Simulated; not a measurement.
# SnO2 monolayer (1T): phonons and vibrational spectra

The cell of SnO2 monolayer (1T) is at rest. What are its phonons? After the zone centre comes a 6×6×1 q mesh on a 12×12×1 k mesh.

Program: an electronic-structure code. Level of theory: DFT LDA, scalar-relativistic, plane waves, PAW. Results are calculated unless marked as measured.

### 1. Starting point

The cell holds 3 atoms: 1 Sn and 2 O. Cell: a = 3.171 Å, b = 3.171 Å, c = 28.308 Å, α = 90.0°, β = 90.0°, γ = 120.0°. Vacuum lies along c.

### 2. Linear response at the zone centre

The cell comes from relaxations at this level that are not shown. The zone centre comes first: it holds the modes that light can see, as far as symmetry allows. The response to a homogeneous field gives the Born charges and the dielectric tensor, and its change with displacement the Raman tensors.

Contents of input.yaml:

```yaml
crystal:
  lattice:
    - [3.1705319259, 0.0, 0.0]
    - [-1.585265963, 2.7457611913, 0.0]
    - [0.0, 0.0, 28.308]
  atoms:
    - { symbol: Sn, position: [0.0, 0.0, 0.3532570298] }
    - { symbol: O, position: [0.3333333333, 0.6666666667, 0.3882431038] }
    - { symbol: O, position: [0.6666666667, 0.3333333333, 0.3182709558] }
  periodic: [true, true, false]
kpoints:
  mp_grid: { grid: [12, 12, 1] }
hamiltonian:
  xc: lda
scf:
  occupations: { method: fixed }
output:
  eigenvalues: true
phonons:
  method: dfpt
  dielectric: true
  raman: true
```

Command:

```sh
$ dft run input.yaml --threads 8 --pin off --max-ram 14336MiB --backend cpu --events-out ev --progress --plain --runs-dir out
```

Numbers of over 12 decimals in the logs are rounded to 6 here.

Output:

```text
Warning: phonons.dielectric: true without phonons.rigid_motions: the static dielectric tensor ε⁰ will be withheld (ε∞, Z* and the rows of modes are given); for a crystal or a slab, whose only rigid motions are the translations, set phonons.rigid_motions: translations
Warning: crystal.symmetry: narrowed to the stabiliser of the run's FFT grids — unitary ops 12 → 6. A phonons.method: dfpt run fills in the rows of the dynamical matrix that it does not solve by its symmetry operations, which is exact only for operations that map its FFT grids onto themselves: filled in by any other, the frequencies could depend on the order in which like atoms are typed, or, by more than the grids' own error, on where the crystal sits among the grids' points. Excluded: 6 operations. The run can therefore solve more perturbations, solve them on more k-points, or both, and cost more. [rest of the remark cut]
Engine: dft, aarch64-unknown-linux-gnu
Pseudopotentials: kind: paw
Pseudopotential: Sn, paw, valence charge 14, recommended cutoff 420 eV (normal), Sn.paw
Pseudopotential: O, paw, valence charge 6, recommended cutoff 420 eV (normal), O.paw
Functional definition: SPW92
  exchange = slater_x
  correlation = pw_c
Crystal: 3 atoms, lattice volume = 246.436 Å³
Basis set: ecut = 420 eV, 4811 PW (Γ), exchange–correlation on 48×48×384 points (8 copies of the dense FFT grid, shifted against one another)
Bands: 17, of which v1, the nominal top of the filled ones, is band 13 counted from 1 (12 counted from 0)
Symmetry: 12 space group operations
k-points: 43 of 144 (irreducible under 2 space group operations, time reversal used)
Non-local potential: Sn, projectors of the file, l = 0: 2, l = 1: 2, l = 2: 2, l = 3: 2
Non-local potential: O, projectors of the file, l = 0: 2, l = 1: 2, l = 2: 1
PAW form: soft (Blöchl's): semilocal exchange-correlation on the pseudo side does not see the compensation charge
PAW frozen core: Sn, regenerated for the run's functional, and the local potential with it (the file was generated under x = pbe(κ = 0.804, μ = 0.219515), c = pbe(β = 0.066725))
PAW frozen core: O, regenerated for the run's functional, and the local potential with it (the file was generated under x = pbe(κ = 0.804, μ = 0.219515), c = pbe(β = 0.066725))
PAW one-centre angular grid: Sn, 590 points (default); XC on 64 Gauss nodes
PAW one-centre angular grid: O, 110 points (default); XC on 64 Gauss nodes
Initial density: superposition of atomic densities (neutral atoms: chi_scale 0, normalization atom), corrected by the library's trained network
Initial wavefunctions: pseudopotential atomic-orbital guess
Functional: x = slater, c = lda
SCF iter   1: F=—  HF=-6989.488516 eV  |F-HF|=—  |Δ(HF+E_count)|=         —  Δρ=7.05e-3  dr2=1.06e-1  ethr=1.77e-3  ⟨swp⟩=7.3  Hψ=4643  notcnv=0  defer=84
preconditioner: auto → none  [insulator: Δε(μ)=2.728 eV  Ē_g=19.339 eV  n_scr=16 (ndim 8)  ℏωp=12.1 eV  f_vac=0.821  ε∞_Penn≈1.4]
SCF iter   2: F=—  HF=-6989.465302 eV  |F-HF|=—  |Δ(HF+E_count)|=   2.32e-2  Δρ=4.04e-3  dr2=2.51e-2  ethr=4.07e-4  ⟨swp⟩=3.6  Hψ=1992  notcnv=0  defer=86
SCF iter   3: F=—  HF=-6989.457564 eV  |F-HF|=—  |Δ(HF+E_count)|=   7.74e-3  Δρ=9.13e-4  dr2=9.25e-4  ethr=9.66e-5  ⟨swp⟩=3.7  Hψ=1584  notcnv=0  defer=86
SCF iter   4: F=—  HF=-6989.457433 eV  |F-HF|=—  |Δ(HF+E_count)|=   1.31e-4  Δρ=1.55e-4  dr2=3.52e-5  ethr=3.56e-6  ⟨swp⟩=3.3  Hψ=1685  notcnv=0  defer=86
SCF iter   5: F=—  HF=-6989.457451 eV  |F-HF|=—  |Δ(HF+E_count)|=   1.85e-5  Δρ=7.64e-5  dr2=1.05e-5  ethr=1.36e-7  ⟨swp⟩=3.3  Hψ=1861  notcnv=0  defer=86
SCF iter   6: F=—  HF=-6989.457445 eV  |F-HF|=—  |Δ(HF+E_count)|=   6.31e-6  Δρ=1.68e-5  dr2=5.59e-7  ethr=4.04e-8  ⟨swp⟩=2.8  Hψ=1523  notcnv=0  defer=86
SCF iter   7: F=—  HF=-6989.457447 eV  |F-HF|=—  |Δ(HF+E_count)|=   1.92e-6  Δρ=5.85e-6  dr2=1.18e-7  ethr=2.15e-9  ⟨swp⟩=3.7  Hψ=1889  notcnv=0  defer=86
SCF iter   8: F=—  HF=-6989.457447 eV  |F-HF|=—  |Δ(HF+E_count)|=   3.29e-8  Δρ=1.65e-6  dr2=9.24e-9  ethr=4.55e-10  ⟨swp⟩=3.0  Hψ=1546  notcnv=0  defer=86
SCF iter   9: F=—  HF=-6989.457447 eV  |F-HF|=—  |Δ(HF+E_count)|=   2.91e-9  Δρ=3.23e-7  dr2=3.66e-10  ethr=3.56e-11  ⟨swp⟩=3.4  Hψ=1684  notcnv=0  defer=86
SCF iter  10: F=-6989.457447 eV  HF=-6989.457447 eV  |F-HF|=2.00e-11  |Δ(HF+E_count)|=  2.15e-10  Δρ=4.79e-8  dr2=1.12e-11  ethr=1.00e-12  ⟨swp⟩=29.7  Hψ=9479  notcnv=0
SCF 1 converged in 10 iterations: F = -6989.457447 eV  dr2 = 1.12e-11
  greatest PAW one-centre occupation: 0.997 electrons in one spin orbital (limit 2), on the Sn atom at site 0 (counted from 0), in its partial waves of l = 2
DFPT response loops at Γ: preconditioner auto → none (the input reference at scf.mixing.eps_inf says where Resta's filter doesn't serve); β = 0.50; Broyden in place of MSR1
── the response to a field inside a basis, on 16×16×2 k-points: an SCF that follows is theirs, and a resumed run solves both again ──
Bands: 14, of which v1, the nominal top of the filled ones, is band 13 counted from 1 (12 counted from 0)
k-points: 136 of 512 (irreducible under 2 space group operations, time reversal used)
Initial density: handed on by an earlier stage of this run
Initial wavefunctions: pseudopotential atomic-orbital guess (no wavefunctions were taken with the density)
Eigensolver: Dense (136 Hₖ)
SCF iter   1: F=—  HF=-6989.462779 eV  |F-HF|=—  |Δ(HF+E_count)|=         —  Δρ=2.63e-4  dr2=3.01e-5  ethr=1.00e-1
preconditioner: auto → none  [insulator: Δε(μ)=2.929 eV  Ē_g=16.495 eV  n_scr=16 (ndim 8)  ℏωp=12.1 eV  f_vac=0.821  ε∞_Penn≈1.5]
SCF iter   2: F=—  HF=-6989.462772 eV  |F-HF|=—  |Δ(HF+E_count)|=   6.91e-6  Δρ=1.13e-4  dr2=9.86e-6  ethr=1.16e-7
SCF iter   3: F=—  HF=-6989.462771 eV  |F-HF|=—  |Δ(HF+E_count)|=   8.04e-7  Δρ=5.72e-5  dr2=2.22e-6  ethr=3.79e-8
SCF iter   4: F=—  HF=-6989.462771 eV  |F-HF|=—  |Δ(HF+E_count)|=   5.04e-7  Δρ=5.48e-6  dr2=2.39e-8  ethr=8.53e-9
SCF iter   5: F=—  HF=-6989.462771 eV  |F-HF|=—  |Δ(HF+E_count)|=   1.59e-9  Δρ=1.55e-6  dr2=1.75e-9  ethr=9.21e-11
SCF iter   6: F=-6989.462771 eV  HF=-6989.462771 eV  |F-HF|=7.46e-11  |Δ(HF+E_count)|=  2.73e-10  Δρ=7.07e-8  dr2=9.34e-12  ethr=6.73e-12
SCF 1 converged in 6 iterations: F = -6989.462771 eV  dr2 = 9.34e-12
  greatest PAW one-centre occupation: 0.998 electrons in one spin orbital (limit 2), on the Sn atom at site 0 (counted from 0), in its partial waves of l = 2
DFPT response loops at Γ: mixed as the last ones told, above
DFPT response loops at Γ: mixed as the last ones told, above
DFPT response loops at Γ: mixed as the last ones told, above
SCF converged after 10 iterations
Free energy (F): -6989.457447 eV
Harris-Foulkes:  -6989.457447 eV  (|F-HF|=2.00e-11)
Internal energy: -6989.457447 eV  (E = F + TS)
E sigma→0 (E₀):  -6989.457447 eV
Fermi energy:    -8.659857 eV
--- Per-component energies (eV) ---
  E_band       = -511.740329
  E_kinetic    = 539.363911
  E_local      = -44409.346049  (includes V_loc(G=0)·N_el)
  E_nonlocal   = 74.911131
  E_hartree    = 22005.214418
  E_xc         = -521.115615
  E_vxc        = -282.239325  (∫ρ·V_xc dr)
  E_paw        = -4299.540380  (= ΣΔE_a)
  E_vpaw       = -444.863351  (= ΣTr[D̂ρ^β])
  E_aug_tail   = 0.004929  (compensation charges beyond the density's cutoff)
  E_ewald      = 19620.431466
  E_core_change = 0.618741  (= ΣΔE_core)
  E_smearing   = -0.000000  (= −TS)
  E_closure    = -0.000000  (closes the sum)
  Σ components = -6989.457447   (vs F -6989.457447, Δ=0.00e0)
--- Band table (eV; the first three rows and the last of 43) ---
  k-point 0: bands = [... 9 lower, -9.9156, -9.3724, -9.3724, -9.3537, -5.7909, -2.7746, -0.2214, -0.2018]
  k-point 1: bands = [... 9 lower, -10.1097, -9.6784, -9.2873, -9.0795, -5.4236, -2.5202, -0.0988, -0.0791]
  k-point 2: bands = [... 9 lower, -10.5136, -9.8980, -9.1719, -8.9442, -4.5939, -1.9345, 0.1520, 0.3506]
  k-point 42: bands = [... 9 lower, -11.9036, -10.6809, -9.1274, -8.6599, -2.3468, 0.5017, 0.8770, 3.0078]
--- Phonons (Γ-DFPT): 6 representative perturbations + reference, on 43 of 144 k-points (Σ response iterations 27) ---
  ASR residual: 1.743e-4 → 0.000e0 eV/Å²; symmetrization residual: 2.025e-5 eV/Å²
  The last average, over the group as it would stand without the narrowing to the FFT grids, took up to 4.292e-6 eV/Å² of the zone centre's force constants
  ASR residual per site (eV/Å²): 1.74e-4 3.78e-5 2.89e-5
  Γ frequencies (cm⁻¹): 0.00 0.00 0.00 414.05 414.05 460.13 460.13 498.05 548.71
  ε∞ (high-frequency dielectric tensor):
        1.559070     0.000000     0.000000
        0.000000     1.559070    -0.000000
        0.000000    -0.000000     1.104306
  α∞ (the layer's polarisability for a field applied outside it; Å, Gaussian; ε∞ is over the cell's 28.308 Å):
        1.259406     0.000000     0.000000
        0.000000     1.259406    -0.000000
        0.000000    -0.000000     0.234967
  ε⁰ (static dielectric tensor): not given — the deck does not say what the cell's rigid motions are, and on a molecule in a box or a wire the rigid rotations would enter the sum over the modes at Γ. For a crystal or a slab, whose only rigid motions are the translations, set phonons.rigid_motions: translations.
  Born effective charges Z* (e; rows j = field, columns β = displacement):
    site 0:
         4.49173    0.00000   -0.00000
         0.00000    4.49173   -0.00000
         0.00000   -0.00000    0.75230
    site 1:
        -2.24587   -0.00000   -0.00000
        -0.00000   -2.24587    0.00000
        -0.00000    0.00000   -0.37615
    site 2:
        -2.24587   -0.00000    0.00000
        -0.00000   -2.24587    0.00000
        -0.00000    0.00000   -0.37615
  Z* charge neutrality: 2.546e-5 e pre-enforcement
  k-mesh period / interband length: 38.0 Å / 1.65 Å = 23.12 at k = (0.0000, 0.0000, 0.0000), direct gap 3.563 eV — 14 or more, which is no proof of convergence; an axis of the mesh has one division: compare the results on two meshes, or along an axis of vacuum in a longer cell
  Raman tensors (in the event stream and the table raman_tensors.tsv): an entry may err by 9.9e-3 Å², one of the second-order susceptibility by 2.2e-21 pm/V (basis, points and sum rule); their sum over the sites missed zero by 8.882e-16 Å² ahead of its enforcement
  optical modes at Γ without the LO–TO term, one row a degenerate level:
      ω (cm⁻¹)  modes    IR ((D/Å)²/amu)  static Raman (Å⁴/amu)  depolarisation
        414.05      2            36.9357                 0.0000               —
        460.13      2             0.0000                 4.0208           0.750
        498.05      1             0.0000                78.8648           0.094
        548.71      1             0.5181                 0.0000               —
```

It took 3.2 min on 8 threads of Arm Neoverse V2, shared host; peak memory 3 GiB; 24 min of CPU time.

Numbers from this step:

| Item | Value |
| --- | --- |
| gap on the k-mesh | 2.869 eV |
| sum-rule residual before enforcement | 1.74e-4 eV/Å² |
| miss of the charge sum rule | 2.55e-5 e |
| point group | -3m |
| area per atom | 2.902 Å² |
| highest optical mode at the zone centre (no LO-TO term) | 548.7 cm⁻¹ |
| lowest optical zone-centre mode | 414.1 cm⁻¹ |
| largest Born charge (third of the trace) | 3.245 e |

Without the LO-TO term. Patterns of degenerate modes are one choice out of their space. Modes at Γ, with each element's share of the kinetic energy:

| mode | frequency (cm⁻¹) | symmetry | Sn % | O % |
| --- | --- | --- | --- | --- |
| 1 | 0.0 | acoustic | 79 | 21 |
| 2 | 0.0 | acoustic | 79 | 21 |
| 3 | 0.0 | acoustic | 79 | 21 |
| 4 | 414.1 | Eu | 21 | 79 |
| 5 | 414.1 | Eu | 21 | 79 |
| 6 | 460.1 | Eg | 0 | 100 |
| 7 | 460.1 | Eg | 0 | 100 |
| 8 | 498.1 | A1g | 0 | 100 |
| 9 | 548.7 | A2u | 21 | 79 |

Displacements in mode 5 (414.1 cm⁻¹), the largest set to 1:
```
Sn1 -0.27  0.00  0.00
O2   1.00  0.00  0.00
O3   1.00  0.00  0.00
```

Displacements in mode 6 (460.1 cm⁻¹), the largest set to 1:
```
Sn1  0.00  0.00  0.00
O2  -1.00  0.64  0.00
O3   1.00 -0.64  0.00
```

High-frequency dielectric tensor, averaged over the cell of height 28.3 Å or as lengthened by the program, vacuum included. Tensor:

|  | x | y | z |
| --- | --- | --- | --- |
| x | 1.559 | 0 | 0 |
| y | 0 | 1.559 | 0 |
| z | 0 | 0 | 1.104 |

Born charge (rows field, columns displacement) (e), principal values of the symmetric part by kind of site:

| atom | atoms with these values | low | middle | high | mean |
| --- | --- | --- | --- | --- | --- |
| Sn1 | 1 | 0.75 | 4.49 | 4.49 | 3.25 |
| O2 | 2 | -2.25 | -2.25 | -0.38 | -1.62 |

In full for O2:

```
-2.25  0.00  0.00
 0.00 -2.25  0.00
 0.00  0.00 -0.38
```

Transverse modes. Infrared lines, with heights relative to the strongest:

| position (cm⁻¹) | label | relative intensity |
| --- | --- | --- |
| 414 | Eu | 100 |
| 460 | Eg | 0.0 |
| 498 | A1g | 0.0 |
| 549 | A2u | 1.4 |

Activity x (w_L - w)^4 (n + 1)/w, 532 nm, 300 K. Lines of the Raman spectrum (strongest = 100):

| position (cm⁻¹) | label | relative intensity |
| --- | --- | --- |
| 414 | Eu | 0.0 |
| 460 | Eg | 5.7 |
| 498 | A1g | 100 |
| 549 | A2u | 0.0 |

Before it was imposed, the acoustic sum rule was missed by 1.7e-4 eV/Å² and the charge sum rule by 2.5e-5 e. Small misses are needed for a sound result but don't prove that mesh and cutoff are converged. The lowest optical mode is real, 414 cm⁻¹.

(Part 1 of 2 ends here.)

[Logs are printed without paths, hosts, clocks, repeated set-up lines and the standing remarks that a program may print on its own settings, such as how far it seeks lower states.]

[Hosts, paths, dates, database ids (printed as entryN), source tags and the programs' standing remarks are cut or masked in the printed files.]
